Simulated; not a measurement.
Input and command of a plane-wave DFT calculation:

```yaml
crystal:
  lattice:
    - [6.0962005966, 0.0, 0.0]
    - [0.0, 6.0962005966, 0.0]
    - [0.0, 0.0, 6.0962005966]
  atoms:
    - { symbol: Sb, position: [0.0, 0.5, 0.5] }
    - { symbol: Sb, position: [0.0, 0.5, 0.0] }
    - { symbol: Sb, position: [0.5, 0.0, 0.5] }
    - { symbol: Sb, position: [0.0, 0.0, 0.5] }
    - { symbol: Sb, position: [0.5, 0.0, 0.0] }
    - { symbol: Sb, position: [0.5, 0.5, 0.0] }
    - { symbol: C, position: [0.25, 0.25, 0.25] }
    - { symbol: C, position: [0.25, 0.75, 0.75] }
    - { symbol: C, position: [0.75, 0.75, 0.25] }
    - { symbol: C, position: [0.75, 0.25, 0.75] }
basis:
  ecutwfc: 420
kpoints:
  mp_grid: { grid: [4, 4, 4] }
hamiltonian:
  xc: pbe
scf:
  occupations: { method: gaussian, width: 0.1 }
  lower_state_search: "off"
output:
  forces: true
  stress: true
  eigenvalues: true
```

```bash
dft run input.yaml --threads 1 --pin off --max-ram 2560MiB --backend cpu --events-out ev --progress --plain --runs-dir out
```

Processor: Intel(R) Xeon(R) Processor @ 2.50GHz (Skylake/Cascade Lake), 1 thread, on a host shared with other jobs.

**Question.** How long does it run, and how much memory does it take?

**Answer.** About 17 s on 1 thread of Intel(R) Xeon(R) Processor @ 2.50GHz (Skylake/Cascade Lake), with other jobs on the host, peak memory 0.52 GiB. It solves 64 bands at 10 k points (the mesh reduced by the symmetry that the task leaves, which can be less than the crystal's) with about 4385 plane waves, in 6 SCF iterations.
